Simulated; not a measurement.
SrBr2 (fluorite) (r2SCAN geometry), in the program:

Space group Fm-3m (No. 225). a = 7.405 Å, b = 7.405 Å, c = 7.405 Å, α = 90.00°, β = 90.00°, γ = 90.00°
```json
{"atom": "Sr", "site": "4a", "symmetry": "m-3m", "x": "0.0000", "y": "0.0000", "z": "0.0000"}
{"atom": "Br", "site": "8c", "symmetry": "-43m", "x": "0.2500", "y": "0.7500", "z": "0.7500"}
```

G0W0@PBE with 381 empty bands, a screening cutoff of 140 eV and a 4×4×4 mesh (PAW, contour deformation) gives 6.164 eV over the mesh points, from a PBE gap of 4.193 eV; it sums over 393 bands with 387 plane waves in the screening and a wave cutoff of 420 eV. G0W0 here is at a finite number of bands, screening cutoff and k mesh, not at the basis limit. Simulation only: spin-unpolarised, and no claim that this is the phase found in nature.

Question: Estimate the gap with starting point HSE06.

Answer: 6.687 eV (+0.523 eV), from a Kohn-Sham gap of 5.319 eV.

Question: Estimate the gap with potentials of the kind norm-conserving.

Answer: 6.105 eV (-0.059 eV), from a Kohn-Sham gap of 4.191 eV.

Question: Another run gave a Kohn-Sham gap of 4.193 eV and a G0W0 gap of 5.954 eV, summing over 176 bands with 169 plane waves in the screening and a wave cutoff of 420 eV. What was changed?

Answer: Empty bands 164, screening cutoff 80 eV. The counts of bands and plane waves show it.

Question: Estimate the gap with starting point r2SCAN.

Answer: 6.452 eV (+0.288 eV), from a Kohn-Sham gap of 4.844 eV.

The runs are scalar-relativistic, without spin-orbit coupling.

Time and hardware: 5 timed runs behind this (inputs of 3 atoms) needed 15 s to 2.4 min of wall time each (median 60 s), on 2 threads of Intel Xeon 6975P-C (Granite Rapids). Launch command: `dft run input.yaml --threads 2 --pin off --max-ram 3686MiB --backend cpu --events-out ev --progress --plain --runs-dir out`. The hosts were shared, and the program was a development build.
